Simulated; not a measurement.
Input

```yaml
crystal:
  lattice:
    - [-2.1999784191, 2.1999784191, 1.2011882168]
    - [2.1999784191, -2.1999784191, 1.2011882168]
    - [2.1999784191, 2.1999784191, -1.2011882168]
  atoms:
    - { symbol: Co, position: [0.0, 0.0, 0.0] }
    - { symbol: Co, position: [0.75, 0.25, 0.5] }
hamiltonian:
  xc: r2scan
  pseudopotentials:
    kind: paw
    paw:
      Co: "pseudopotentials/Co.paw"
basis:
  ecutwfc: 500
  fft_grid_basis: typed
kpoints:
  mp_grid: { grid: [15, 15, 10], shift: [0, 0, 0] }
magnetization:
  spin_polarized: false
scf:
  occupations: { method: fermi_dirac, width: 0.1 }
relax:
  max_steps: 60
  f_tol: 0.01
  cell: {}
```

Terminal output

```
Warning: crystal.symmetry: narrowed to the stabiliser of the k-point mesh — unitary ops 16 → 4; excluded 12 operations that carry a point of the 15×15×10 mesh (shift [0, 0, 0]) off the mesh (the run samples exactly the mesh kpoints.mp_grid names, as under crystal.symmetry.detect: false, and its converged state has the mesh's symmetry, not the crystal's; ε∞, the Born charges and the force constants of a linear response (`dielectric:` by the response, `phonons.method: dfpt`) are averaged over those of the crystal's operations that the state keeps within a tolerance, where `mesh_tensors`, `unaveraged_element` or `gamma_mean_max_change_ev_ang2` stands beside them; a row that `dielectric.field_direction` solves alone is averaged likewise, with nothing beside; a Γ-centred mesh of equal divisions is mapped onto itself by every operation and keeps the whole group, as does a half-shifted one under kpoints.further_shifts: images)
Engine: dft, x86_64-unknown-linux-gnu
Pseudopotentials: kind: paw
Pseudopotential: Co, paw, valence charge 17, recommended cutoff 500 eV (meta_gga) 
Functional definition: r2SCAN
  parameter k0 = 0.174
  parameter k1 = 0.065
  parameter a1 = 4.9479
  exchange = r2scan_x(k0 = k0, k1 = k1, a1 = a1)
  correlation = r2scan_c
Crystal: 2 atoms, lattice volume = 23.255 Å³
Basis set: ecut = 500 eV, 601 PW (Γ), exchange–correlation on 100×100×100 points (64 copies of the dense FFT grid, shifted against one another)
Bands: 21, of which v1, the nominal top of the filled ones, is band 17 counted from 1 (16 counted from 0)
Symmetry: 4 space group operations
k-points: 608 of 2250
Non-local potential: Co, projectors of the file, l = 0: 3, l = 1: 2, l = 2: 3, l = 3: 1
PAW form: soft (Blöchl's): semilocal exchange-correlation on the pseudo side does not see the compensation charge
PAW frozen core: Co, regenerated for the run's functional (the file was generated under x = pbe(κ = 0.804, μ = 0.2195149727645171), c = pbe(β = 0.06672455060314922))
PAW one-centre angular grid: Co, 590 points (default); XC on 160 Gauss nodes
Initial density: superposition of atomic densities (neutral atoms: chi_scale 0, normalization atom), corrected by the library's trained network
Initial wavefunctions: pseudopotential atomic-orbital guess
Functional: x = r2scan, c = r2scan; τ floored in thin density (d = 2e-4 eV/Å³)
SCF iter   1: F=—  HF=-10260.824560 eV  |F-HF|=—  |Δ(HF+E_count)|=         —  Δρ=8.92e-3  dr2=4.78e-3  dr2_τ=5.08e-2  ethr=1.77e-3  ⟨swp⟩=4.8  Hψ=47666  notcnv=0
SCF iter   2: F=—  HF=-10260.926058 eV  |F-HF|=—  |Δ(HF+E_count)|=   1.01e-1  Δρ=1.23e-2  dr2=1.75e-2  dr2_τ=3.69e-4  ethr=1.41e-5  ⟨swp⟩=2.0  Hψ=30400  notcnv=0
SCF iter   3: F=—  HF=-10260.925031 eV  |F-HF|=—  |Δ(HF+E_count)|=   1.03e-3  Δρ=4.50e-3  dr2=1.79e-3  dr2_τ=1.41e-4  ethr=1.41e-5  ⟨swp⟩=2.0  Hψ=25455  notcnv=0
SCF iter   4: F=—  HF=-10260.925789 eV  |F-HF|=—  |Δ(HF+E_count)|=   7.58e-4  Δρ=4.99e-3  dr2=3.14e-3  dr2_τ=3.55e-5  ethr=5.27e-6  ⟨swp⟩=2.1  Hψ=16067  notcnv=0
SCF iter   5: F=—  HF=-10260.925278 eV  |F-HF|=—  |Δ(HF+E_count)|=   5.11e-4  Δρ=9.85e-4  dr2=1.08e-4  dr2_τ=4.39e-6  ethr=5.27e-6  ⟨swp⟩=2.0  Hψ=17913  notcnv=0
SCF iter   6: F=—  HF=-10260.925297 eV  |F-HF|=—  |Δ(HF+E_count)|=   1.90e-5  Δρ=8.08e-4  dr2=8.55e-5  dr2_τ=6.70e-7  ethr=3.17e-7  ⟨swp⟩=2.0  Hψ=23409  notcnv=0
SCF iter   7: F=—  HF=-10260.925287 eV  |F-HF|=—  |Δ(HF+E_count)|=   9.85e-6  Δρ=4.62e-4  dr2=2.85e-5  dr2_τ=1.43e-6  ethr=2.51e-7  ⟨swp⟩=1.0  Hψ=12768  notcnv=0
...
SCF 8 converged in 6 iterations: F = -10261.017689 eV  dr2 = 2.13e-12
relax step   8: F+E_penalty+E_count = -10261.01768859 eV  Δ(F+E_penalty+E_count) = -7.545e-8 eV  max|allowed force component| = 1.018e-4 eV/Å  Δτ_max = 0.0000 Å  P = -0.001 GPa  Ω = 21.807 Å³  energy of the carried Pulay correction = +8.241e-6 eV  (6 SCF iters, accepted)
iter 1 solved again at ethr=1.07e-8 eV; its pass at ethr=3.10e-3 eV (dr2=3.65e-6 eV) is discarded
SCF iter   1: F=—  HF=-10261.017680 eV  |F-HF|=—  |Δ(HF+E_count)|=         —  Δρ=1.99e-6  dr2=1.89e-10  dr2_τ=4.19e-10  ethr=1.07e-8  ⟨swp⟩=4.0  Hψ=94267  notcnv=0
SCF iter   2: F=—  HF=-10261.017679 eV  |F-HF|=—  |Δ(HF+E_count)|=   1.33e-6  Δρ=1.65e-6  dr2=2.77e-10  dr2_τ=6.26e-11  ethr=1.00e-12  ⟨swp⟩=3.1  Hψ=31620  notcnv=0
SCF iter   3: F=—  HF=-10261.017679 eV  |F-HF|=—  |Δ(HF+E_count)|=  3.02e-10  Δρ=2.99e-6  dr2=1.02e-9  dr2_τ=5.40e-12  ethr=1.00e-12  ⟨swp⟩=2.0  Hψ=23419  notcnv=0  recentre
SCF iter   4: F=-10261.017679 eV  HF=-10261.017679 eV  |F-HF|=3.64e-12  |Δ(HF+E_count)|=  2.46e-10  Δρ=1.64e-7  dr2=1.31e-12  dr2_τ=3.13e-12  ethr=1.00e-12  ⟨swp⟩=5.0  Hψ=78615  notcnv=0
SCF 9 converged in 4 iterations: F = -10261.017679 eV  dr2 = 1.31e-12
relax step   9: F+E_penalty+E_count = -10261.01767856 eV  Δ(F+E_penalty+E_count) = +1.003e-5 eV  max|allowed force component| = 1.019e-4 eV/Å  Δτ_max = 0.0000 Å  P = -0.001 GPa  Ω = 21.807 Å³  stress off target by 4.63e-3 GPa  SCF on the basis re-selected at this cell (its energy is not comparable with the rows above)  (4 SCF iters)
basis re-selected at this cell: Δ(F+E_penalty+E_count) = +1.003e-5 eV, ΔP = -0.001 GPa vs the last step (what re-selecting the basis moved, of the pressure what is left beyond the Pulay correction that the steps carried, after the strain that the cell walked since its last selection, with what the two solves' SCF thresholds leave and, on support functions, any second-order correction that the steps lacked; it is no measure of the basis error at this ecutwfc). This SCF's stress stands 4.63e-3 GPa from its target on what of the cell is left free (relax.cell.stress_tol is 5.00e-2 GPa) and its largest allowed force component is 1.02e-4 eV/Å (relax.f_tol is 1.00e-2 eV/Å): within both
SCF converged after 4 iterations
Free energy (F): -10261.017679 eV
Harris-Foulkes:  -10261.017679 eV  (|F-HF|=3.64e-12)
Internal energy: -10260.881939 eV  (E = F + TS)
E sigma→0 (E₀):  -10260.949809 eV
Entropy (-TS):   -0.135740 eV (-67.870 meV/atom)
Fermi energy:    18.344032 eV
--- Per-component energies (eV) ---
  E_band       = -536.980807
  E_kinetic    = 914.910082
  E_local      = -5813.632733  (includes V_loc(G=0)·N_el)
  E_nonlocal   = 917.897862
  E_hartree    = 2449.679543
  E_xc         = -315.298769
  E_vxc        = -459.952771  (∫ρ·V_xc dr)
  E_paw        = -3052.300344  (= ΣΔE_a)
  E_vpaw       = -1025.032807  (= ΣTr[D̂ρ^β])
  E_aug_tail   = 0.000070  (compensation charges beyond the density's cutoff)
  E_vtau       = 29.470319  (kinetic-family band-sum trace: ∫τ·v_τ [+ j·A + Jᵃ·Aᵃ] dr)
  E_ewald      = -5361.547238
  E_core_change = -0.590412  (= ΣΔE_core)
  E_smearing   = -0.135740  (= −TS)
  E_closure    = 0.000000  (closes the sum)
  Σ components = -10261.017679   (vs F -10261.017679, Δ=0.00e0)
--- Forces (eV/Å), atoms counted from 1 ---
  atom   1  Co     0.00010195    -0.00010195    -0.00000000
  atom   2  Co    -0.00010195     0.00010195     0.00000000
  max |Σ_I F_I| component: 0.00e0 eV/Å
--- Stress (GPa, compression-positive) ---
       -0.001232       0.003400      -0.002630
        0.003400      -0.001232      -0.002630
       -0.002630      -0.002630      -0.001817
  P = ⅓ Tr σ = -0.0014 GPa (-0.014 kbar)
--- Relaxed structure (7 steps of the walk, 7 accepted, 2 SCFs on fresh bases) ---
  F+E_penalty+E_count = -10261.01767856 eV   max|allowed force component| = 1.019e-4 eV/Å   (the final SCF, on the basis selected at the relaxed cell)
  cell:  # Å, volume = 21.8073 Å³
    - [-2.1201073932442416, 2.120041744395892, 1.212775486074327]
    - [2.120041744395892, -2.1201073932442416, 1.212775486074327]
    - [2.1203967051272556, 2.1203967051272556, -1.2128957220603171]
  atoms:
    - { symbol: Co, position: [-5.4228130875054065e-6, 5.4228130875054065e-6, 0.0] }
    - { symbol: Co, position: [0.7500054228130876, 0.24999457718691248, 0.5] }
```

Launched by

```sh
dft run input.yaml --threads 1 --pin off --max-ram 3584MiB --backend cpu --events-out ev --progress --plain --runs-dir out
```

On 1 thread of Intel(R) Xeon(R) Platinum 8259CL CPU @ 2.50GHz (Skylake/Cascade Lake) (shared host) this took about 350 s of wall time and 350 s of CPU time.
